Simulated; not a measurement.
All cells: G0W0@PBE, full frequency by contour deformation, all-electron datasets in plane waves (scalar-relativistic, Gaussian nuclei); response cutoff 200 eV, empty bands to 200 eV, primitive cells on a 4×4×4 mesh, no spin-orbit coupling. Band edges are those of the mesh. The mesh is coarse, the sums aren't at the basis limit and many cells are compressed or hypothetical, so the values aren't those of the ambient crystals.

**Question.** Order these cells by the G0W0 gap between the Kohn-Sham band edges, smallest first.
A.
```yaml
crystal:
  lattice:
    - [1.35100, 0.78000, 4.56767]
    - [-1.35100, 0.78000, 4.56767]
    - [0.00000, -1.56000, 4.56767]
  atoms:
    - { symbol: Al, position: [0.00000, 0.00000, 0.00000] }
    - { symbol: Li, position: [0.50000, 0.50000, 0.50000] }
    - { symbol: O, position: [0.25000, 0.25000, 0.25000] }
    - { symbol: O, position: [0.75000, 0.75000, 0.75000] }
```
B.
```
Ca S
1.0
     0.00000    2.74543    2.74543
     2.74543    0.00000    2.74543
     2.74543    2.74543    0.00000
Ca S
1 1
Direct
  0.00000 0.00000 0.00000
  0.50000 0.50000 0.50000
```
C.
```yaml
crystal:
  lattice:
    - [0.00000, 1.74665, 1.74665]
    - [1.74665, 0.00000, 1.74665]
    - [1.74665, 1.74665, 0.00000]
  atoms:
    - { symbol: B, position: [0.00000, 0.00000, 0.00000] }
    - { symbol: N, position: [0.25000, 0.25000, 0.25000] }
```

**Answer.** B (3.74 eV), C (6.21 eV), A (9.63 eV).

Model cells at fixed atoms, which needn't be the relaxed known crystals.
